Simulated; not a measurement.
Two states of NiF$_{2}$

```
Ni F
1.0
     4.71325    0.00000    0.00000
     0.00000    4.71325    0.00000
     0.00000    0.00000    3.09826
Ni F
2 4
Direct
  0.00000 0.00000 0.00000
  0.50000 0.50000 0.50000
  0.30400 0.30400 0.00000
  0.69600 0.69600 0.00000
  0.80400 0.19600 0.50000
  0.19600 0.80400 0.50000
```

The numbers come from plane-wave PAW DFT: PBE, with U_eff = 3.07 eV on Ni d (all-electron-ortho-atomic projectors), 420 eV, 5×5×8 Γ-centred k points, fermi-dirac occupations (width 0.0868 eV). Nothing was relaxed.

State A: Ni1 up, Ni2 down (collinear spin). State B: Ni1 up, Ni2 up (collinear spin).

Question: Compare the two self-consistent states.

Answer: State A is lower by 10.7 meV an atom at zero smearing.

```tsv
state	free energy (meV/atom)	largest moment in a small sphere (μB)	net moment (μB/cell)	gap on mesh (eV)	pressure (GPa)	largest force (eV/Å)
A	0.0	1.70	0.00	3.47	1.9	0.05
B	10.7	1.73	4.00	2.91	2.3	0.02
```

Origin: a known structure type with other elements, at an estimated volume, so it need not be a known compound. Caveats: gaps of Fe, Co and Ni magnets come out low on these datasets; an odd or shifted mesh can miss the band edges, so this level's true gap may be smaller.

Time and hardware: of two timed runs behind this (inputs of 6 atoms), the shorter took 37 s of wall time and the longer 50 s, on one thread (processor not recorded). The program was a development build.
